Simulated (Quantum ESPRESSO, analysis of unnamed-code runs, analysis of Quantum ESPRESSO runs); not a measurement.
# Charge-transition level of the bond-centred H in GaAs (PBE) (Quantum ESPRESSO), part 2 of 4

How near does this set-up come to the measured charge-transition level? Subject: bond-centred H in GaAs. Set-up: PBE, GBRV 1.5 PBE, 32-site cell, measured lattice, k: the single point 1/4 1/4 1/4 then 2x2x2 shifted, dielectric constants 10.9 and 12.9 (handbook). The model is a cell of 32 host atoms with 1 H put in. The level is the Fermi energy at which two charge states have equal formation energy, after a correction for the images of the charge. The measured lattice removes the functional's error in the volume.

Quantum ESPRESSO 7.5; PBE, GBRV 1.5 PBE, 32-site cell, measured lattice, k: the single point 1/4 1/4 1/4 then 2x2x2 shifted, dielectric constants 10.9 and 12.9 (handbook).

So far: Set-up; Relaxation, charge +1.

## 3. Single point, charge +1

The relaxed structure is kept, and the final numbers are taken at the final level and k-points.

This step: Quantum ESPRESSO plane-wave DFT, PBE, GBRV 1.5 PBE potentials; single point of a defect supercell.

pw.in reads:

```
&CONTROL
  calculation = 'scf'
  prefix = 'pwscf'
  outdir = './tmp'
  pseudo_dir = './pseudo'
  tprnfor = .true.
  disk_io = 'low'
/
&SYSTEM
  ibrav = 0
  nat = 33
  ntyp = 3
  ecutwfc = 45
  ecutrho = 360
  nbnd = 196
  occupations = 'smearing'
  smearing = 'fd'
  degauss = 0.00073499
  tot_charge = 1
  nosym = .true.
/
&ELECTRONS
  conv_thr = 3d-08
  electron_maxstep = 100
  mixing_beta = 0.5
/
ATOMIC_SPECIES
Ga    69.7230 ga_pbe_v1.4.uspp.F.UPF
As    74.9216 as_pbe_v1.uspp.F.UPF
H      1.0080 h_pbe_v1.4.uspp.F.UPF
CELL_PARAMETERS angstrom
  -5.6537000000    5.6537000000   -5.6537000000
   5.6537000000    5.6537000000    5.6537000000
   5.6537000000   -5.6537000000   -5.6537000000
ATOMIC_POSITIONS crystal
Ga     0.0002669298   -0.0006374475   -0.0000645941
Ga     0.0015929026    0.2517180092    0.7541005791
Ga     0.0526437103    0.4989456676    0.4992944442
[... 4 atom lines left out ...]
Ga     0.2492359715    0.7477848393    0.0017730523
[... 1 atom line left out ...]
Ga     0.4905522882    0.2398616973    0.2404430903
[... 4 atom lines left out ...]
Ga     0.7461624993    0.5002707256    0.7624084876
Ga     0.7466765318    0.7620615556    0.5009428202
As     0.0011376257    0.0012553942    0.7514739593
As    -0.0003891569    0.2418022390    0.4996911105
As    -0.0002460656    0.4994614312    0.2422598926
As     0.0007874415    0.7507571477    0.0015008336
[... 3 atom lines left out ...]
As     0.2582923602    0.7571252381    0.7574982446
[... 6 atom lines left out ...]
As     0.7108751159    0.5023151562    0.5028572639
[... 1 atom line left out ...]
H      0.8806308930    0.5209381088    0.5227880679
K_POINTS automatic
2 2 2 1 1 1
```

pp_potential.in reads:

```
&INPUTPP
  prefix = 'pwscf'
  outdir = './tmp'
  filplot = 'potential.dat'
  plot_num = 11
/
&PLOT
  nfile = 1
  filepp(1) = 'potential.dat'
  iflag = 3
  output_format = 6
  fileout = 'potential.cube'
/
```

Command:

```console
> OMP_NUM_THREADS=1 mpirun -n 4 pw.x -nk 2 -in pw.in > pw.out
> OMP_NUM_THREADS=1 mpirun -n 4 pp.x -in pp_potential.in > pp_potential.out
```

The log of the run:

```text
[banner, memory and clock lines left out]
          URL

     bravais-lattice index     =            0
     lattice parameter (alat)  =      18.5051  a.u.
     unit-cell volume          =    4878.1469 (a.u.)^3
     number of atoms/cell      =           33
     number of atomic types    =            3
     number of electrons       =       384.00
     number of Kohn-Sham states=          196
     kinetic-energy cutoff     =      45.0000  Ry
     charge density cutoff     =     360.0000  Ry
     scf convergence threshold =      3.0E-08
     mixing beta               =       0.5000
     number of iterations used =            8  plain     mixing
     Exchange-correlation=  SLA  PW   PBX  PBC
                           (   1   4   3   4   0   0   0)

     celldm(1)=  18.505135  celldm(2)=   0.000000  celldm(3)=   0.000000
     celldm(4)=   0.000000  celldm(5)=   0.000000  celldm(6)=   0.000000

     crystal axes: (cart. coord. in units of alat)
               a(1) = (  -0.577350   0.577350  -0.577350 )
               a(2) = (   0.577350   0.577350   0.577350 )
               a(3) = (   0.577350  -0.577350  -0.577350 )

     reciprocal axes: (cart. coord. in units 2 pi/alat)
               b(1) = (  0.000000  0.866025 -0.866025 )
               b(2) = (  0.866025  0.866025 -0.000000 )
               b(3) = (  0.866025  0.000000 -0.866025 )

     PseudoPot. # 1 for Ga read from file:
     ga_pbe_v1.4.uspp.F.UPF
     Pseudo is Ultrasoft + core correction, Zval = 19.0
     Generated by new atomic code, or converted to UPF format
     Using radial grid of  871 points,  6 beta functions with:
                l(1) =   0
                l(2) =   0
                l(3) =   1
                l(4) =   1
                l(5) =   2
                l(6) =   2
     Q(r) pseudized with  8 coefficients,  rinner =    1.250   1.250   1.250
                                                       1.250   1.250

     PseudoPot. # 2 for As read from file:
     as_pbe_v1.uspp.F.UPF
     Pseudo is Ultrasoft + core correction, Zval =  5.0
     Generated by new atomic code, or converted to UPF format
     Using radial grid of  875 points,  6 beta functions with:
                l(1) =   0
                l(2) =   0
                l(3) =   1
                l(4) =   1
                l(5) =   2
                l(6) =   2
     Q(r) pseudized with  8 coefficients,  rinner =    1.300   1.300   1.300
                                                       1.300   1.300

     PseudoPot. # 3 for H  read from file:
     h_pbe_v1.4.uspp.F.UPF
     Pseudo is Ultrasoft, Zval =  1.0
     Generated by new atomic code, or converted to UPF format
     Using radial grid of  615 points,  2 beta functions with:
                l(1) =   0
                l(2) =   0
     Q(r) pseudized with  8 coefficients,  rinner =    0.700

     atomic species   valence    mass     pseudopotential
     Ga               19.00    69.72300     Ga( 1.00)
     As                5.00    74.92160     As( 1.00)
     H                 1.00     1.00800     H ( 1.00)

     No symmetry found

   Cartesian axes

     site n.     atom                  positions (alat units)
         1        Ga     tau(   1) = (  -0.0005594  -0.0001766  -0.0004848  )
         2        Ga     tau(   2) = (   0.5797900  -0.2891310  -0.2909704  )
         3        Ga     tau(   3) = (   0.5459403   0.0301925  -0.0305952  )
         4        Ga     tau(   4) = (   0.5799233   0.2906224   0.2885633  )
         5        Ga     tau(   5) = (   0.2889277  -0.2871499  -0.5752519  )
         6        Ga     tau(   6) = (   0.2862641  -0.0001564  -0.2910273  )
         7        Ga     tau(   7) = (   0.2862511   0.2906046  -0.0003327  )
         8        Ga     tau(   8) = (   0.2888610   0.5746066   0.2868137  )
         9        Ga     tau(   9) = (   0.0015492   0.0009835  -0.5762432  )
        10        Ga     tau(  10) = (  -0.0059164   0.2828848  -0.2835562  )
        11        Ga     tau(  11) = (   0.0016279   0.5755356  -0.0015665  )
        12        Ga     tau(  12) = (   0.5770903   0.2914287  -0.2919305  )
        13        Ga     tau(  13) = (  -0.2913547   0.2877517  -0.5752507  )
        14        Ga     tau(  14) = (  -0.2912992   0.5747570  -0.2884114  )
        15        Ga     tau(  15) = (   0.2982111   0.2794518  -0.5821424  )
        16        Ga     tau(  16) = (   0.2981020   0.5818509  -0.2803369  )
        17        As     tau(  17) = (   0.4339317  -0.4324821  -0.4337957  )
        18        As     tau(  18) = (   0.4283261  -0.1491169  -0.1486675  )
        19        As     tau(  19) = (   0.4283751   0.1483533   0.1486374  )
        20        As     tau(  20) = (   0.4338617   0.4330380   0.4321287  )
        21        As     tau(  21) = (   0.1440804  -0.1435758  -0.4338286  )
        22        As     tau(  22) = (   0.1444854   0.1428621  -0.1433098  )
        23        As     tau(  23) = (   0.1440142   0.4332420   0.1431161  )
        24        As     tau(  24) = (   0.7253431   0.1489098  -0.1493405  )
        25        As     tau(  25) = (  -0.1455828   0.1433710  -0.4338602  )
        26        As     tau(  26) = (  -0.1454732   0.4333337  -0.1440709  )
        27        As     tau(  27) = (   0.4372021   0.1397459  -0.4323941  )
[...]
total energy              =   -7291.85158377 Ry
     estimated scf accuracy    <       1.23643144 Ry

     iteration #  4     ecut=    45.00 Ry     beta= 0.50
     Davidson diagonalization with overlap
     ethr =  3.22E-04,  avg # of iterations =  3.0

     total energy              =   -7292.25798100 Ry
     estimated scf accuracy    <       0.04672348 Ry

     iteration #  5     ecut=    45.00 Ry     beta= 0.50
     Davidson diagonalization with overlap
     ethr =  1.22E-05,  avg # of iterations = 14.8

     total energy              =   -7292.23645268 Ry
     estimated scf accuracy    <       0.05438117 Ry

     iteration #  6     ecut=    45.00 Ry     beta= 0.50
     Davidson diagonalization with overlap
     ethr =  1.22E-05,  avg # of iterations =  2.8

     total energy              =   -7292.25641482 Ry
     estimated scf accuracy    <       0.00975499 Ry

     iteration #  7     ecut=    45.00 Ry     beta= 0.50
     Davidson diagonalization with overlap
     ethr =  2.54E-06,  avg # of iterations =  3.5

     total energy              =   -7292.25699831 Ry
     estimated scf accuracy    <       0.00099699 Ry

     iteration #  8     ecut=    45.00 Ry     beta= 0.50
     Davidson diagonalization with overlap
     ethr =  2.60E-07,  avg # of iterations =  4.0

     total energy              =   -7292.25726817 Ry
     estimated scf accuracy    <       0.00002539 Ry

     iteration #  9     ecut=    45.00 Ry     beta= 0.50
     Davidson diagonalization with overlap
     ethr =  6.61E-09,  avg # of iterations =  6.0

     total energy              =   -7292.25729706 Ry
     estimated scf accuracy    <       0.00001917 Ry

     iteration # 10     ecut=    45.00 Ry     beta= 0.50
     Davidson diagonalization with overlap
     ethr =  4.99E-09,  avg # of iterations =  2.0

     total energy              =   -7292.25729873 Ry
     estimated scf accuracy    <       0.00000295 Ry

     iteration # 11     ecut=    45.00 Ry     beta= 0.50
     Davidson diagonalization with overlap
     ethr =  7.68E-10,  avg # of iterations =  3.8

     total energy              =   -7292.25729876 Ry
     estimated scf accuracy    <       0.00000086 Ry

     iteration # 12     ecut=    45.00 Ry     beta= 0.50
     Davidson diagonalization with overlap
     ethr =  2.23E-10,  avg # of iterations =  3.8

     total energy              =   -7292.25729917 Ry
     estimated scf accuracy    <       0.00000044 Ry

     iteration # 13     ecut=    45.00 Ry     beta= 0.50
     Davidson diagonalization with overlap
     ethr =  1.15E-10,  avg # of iterations =  2.0

     total energy              =   -7292.25729918 Ry
     estimated scf accuracy    <       0.00000008 Ry

     iteration # 14     ecut=    45.00 Ry     beta= 0.50
     Davidson diagonalization with overlap
     ethr =  1.95E-11,  avg # of iterations =  4.0

     End of self-consistent calculation

          k = 0.4330 0.4330-0.4330 ( 24868 PWs)   bands (ev):

   -87.4675 -87.3509 -87.3501 -87.0318 -87.0132 -87.0119 -87.0117 -87.0109
   -86.9930 -86.9926 -86.9921 -86.9917 -86.9916 -86.9913 -86.9908 -86.9900
   -86.9885 -86.9884 -86.9859 -86.9857 -86.9852 -86.9848 -86.9845 -86.9845
   -86.9841 -86.9840 -86.9812 -86.9809 -86.9807 -86.9804 -86.9703 -86.9702
   -86.9699 -86.9648 -86.9644 -86.9641 -86.9640 -86.9636 -86.9635 -86.9462
   -86.9449 -86.9446 -86.9417 -86.9415 -86.9400 -86.9398 -86.9382 -86.9382
    -7.8871  -7.7983  -7.7956  -7.7467  -7.7443  -7.5236  -7.5123  -7.5083
    -7.5050  -7.5047  -7.5037  -7.5034  -7.5010  -7.4982  -7.4935  -7.4770
    -7.4769  -7.4485  -7.4445  -7.4411  -7.4398  -7.4109  -7.4073  -7.3985
    -7.3978  -7.3947  -7.3927  -7.3913  -7.3908  -7.3889  -7.3878  -7.3857
[...]
8.3836   8.6708   8.7964   8.7993

          k = 0.0000 0.4330 0.0000 ( 24879 PWs)   bands (ev):

[...]
8.5730   8.9740   9.2658   9.4142

          k = 0.0000 0.0000-0.4330 ( 24879 PWs)   bands (ev):

[...]
8.5745   8.9732   9.2659   9.4153

          k =-0.4330 0.0000 0.0000 ( 24879 PWs)   bands (ev):

[...]
1.0915   1.0936   1.3669   2.3905   2.5438   2.5833   2.6556   2.9294
     3.4282   3.5283   3.5470   3.8823   4.1599   4.1680   4.3087   4.5104
     4.7897   4.8120   4.8524   4.8597   4.8958   4.9049   4.9137   4.9619
     4.9646   4.9888   4.9984   5.0749   5.1578   5.2980   5.8238   5.9499
     5.9764   6.0280   6.0472   6.0845   6.0901   6.2223   6.5837   6.6231
     8.5473   8.9807   9.2599   9.4093

     the Fermi energy is     7.9984 ev

!    total energy              =   -7292.25729920 Ry
     estimated scf accuracy    <          8.7E-10 Ry
     smearing contrib. (-TS)   =       0.00000000 Ry
     internal energy E=F+TS    =   -7292.25729920 Ry

     The total energy is F=E-TS. E is the sum of the following terms:
     one-electron contribution =   -6527.11366764 Ry
     hartree contribution      =    3391.22528436 Ry
     xc contribution           =   -1282.62901183 Ry
     ewald contribution        =   -2873.73990409 Ry

     convergence has been achieved in  14 iterations

     Forces acting on atoms (cartesian axes, Ry/au):

     atom    1 type  1   force =    -0.00033247    0.00015054    0.00010869
     atom    2 type  1   force =     0.00015685    0.00079895    0.00053337
     atom    3 type  1   force =     0.00176116   -0.00166089    0.00175189
     atom    4 type  1   force =     0.00000105   -0.00073041   -0.00054598
     atom    5 type  1   force =    -0.00047536   -0.00059751   -0.00005125
     atom    6 type  1   force =     0.00067027    0.00037586    0.00063251
     atom    7 type  1   force =     0.00076193   -0.00059737   -0.00046857
     atom    8 type  1   force =    -0.00046398    0.00008249    0.00052231
     atom    9 type  1   force =     0.00008804    0.00040792    0.00022840
     atom   10 type  1   force =     0.00000545    0.00103876   -0.00103658
[...]
atom   29 type  2   force =     0.00063937    0.00045351   -0.00041401
     atom   30 type  2   force =    -0.00043778    0.00008992    0.00031931
     atom   31 type  2   force =    -0.00002015   -0.00172880    0.00174593
     atom   32 type  2   force =    -0.00046262   -0.00036645   -0.00022576
     atom   33 type  3   force =    -0.00440706    0.00354839   -0.00348044

     Total force =     0.009378     Total SCF correction =     0.000093
```

[end of part 2 of 4]

[Logs are printed without paths, hosts, clocks, repeated set-up lines and the standing remarks that a program may print on its own settings, such as how far it seeks lower states.]

[Hosts, paths, dates, database ids (printed as entryN), source tags and the programs' standing remarks are cut or masked in the printed files.]

[For some hosts the program warned that the k-mesh of the response run may be too coarse for force constants and the static dielectric constant; such warnings are not shown here.]
